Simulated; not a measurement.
All numbers below come from DFT PBE, scalar-relativistic, plane waves, PAW. All cells share a 420 eV cutoff and Γ-centred k meshes spaced about 0.3 Å⁻¹ or finer (0.25 for metals, 2π included). No spin polarisation.

All energies are static (0 K, no zero-point motion).

Two forms of Ge4N3 were relaxed alike.

A.

```yaml
crystal:
  lattice:
    - [4.53436, 0.00000, 0.00000]
    - [0.00000, 4.53436, 0.00000]
    - [0.00000, 0.00000, 4.53436]
  atoms:
    - { symbol: Ge, position: [0.72263, 0.27737, 0.27737] }
    - { symbol: Ge, position: [0.27737, 0.72263, 0.27737] }
    - { symbol: Ge, position: [0.27737, 0.27737, 0.72263] }
    - { symbol: Ge, position: [0.72263, 0.72263, 0.72263] }
    - { symbol: N, position: [0.00000, 0.00000, 0.50000] }
    - { symbol: N, position: [0.50000, 0.00000, 0.00000] }
    - { symbol: N, position: [0.00000, 0.50000, 0.00000] }
```

B.

```yaml
crystal:
  lattice:
    - [-2.55848, 2.55848, 4.35938]
    - [2.55848, -2.55848, 4.35938]
    - [2.55848, 2.55848, -4.35938]
  atoms:
    - { symbol: Ge, position: [0.10548, 0.10548, 0.44744] }
    - { symbol: Ge, position: [0.65804, 0.65804, 0.55256] }
    - { symbol: Ge, position: [0.89452, 0.34196, 0.00000] }
    - { symbol: Ge, position: [0.34196, 0.89452, 0.00000] }
    - { symbol: N, position: [0.00000, 0.00000, 0.00000] }
    - { symbol: N, position: [0.00000, 0.50000, 0.50000] }
    - { symbol: N, position: [0.50000, 0.00000, 0.50000] }
```

Problem. Which form is favoured at zero pressure, and by what margin per atom?

Solution. A is lower, by 181 meV/atom. A has space group P-43m (No. 215), 13.3 Å³/atom and no gap on its mesh; B has space group I-42m (No. 121), 16.3 Å³/atom and no gap. Even the lower one lies +0.33 eV/atom against the reference forms of the elements (uncorrected), so neither is stable at this level. In A, Ge is surrounded by 3 N at 2.05 Å; N is surrounded by 4 Ge at 2.05 Å. In B, Ge is surrounded by 1 N at 1.92 Å and 2 N at 2.09 Å; N on a site of symmetry -42m has 4 Ge at 1.92 Å and 4 N at 2.56 Å; around N on a site of symmetry 222 lie 4 Ge at 2.09 Å and 2 N at 2.56 Å. Both come from trial cells of a structure search, whose lowest cell (R3m, 16.3 Å³/atom) lies 153 meV/atom below the lower of the two.

Weakly bound directions are ill-defined at this level, which has no dispersion term (I-42m), and this can change margins and order among such cells. In P-43m, I-42m an odd number of electrons in the primitive cell allows no gap without spin; a larger cell or a magnetic state could open one. Cells relaxed within their symmetry can be saddle points. Some types were kept out of the candidates beforehand, so the set may lack a known form.

Cost: 3 of the runs behind this (PBE cell relaxation; inputs of 7 atoms) took 63 s to 12 min of wall time each, on one thread of AMD EPYC 7R43 (Zen 3). Launch command: `dft run input.yaml --threads 1 --pin off --max-ram 2560MiB --backend cpu --events-out ev --progress --plain --runs-dir out`. The hosts were shared, and the program was a development build.
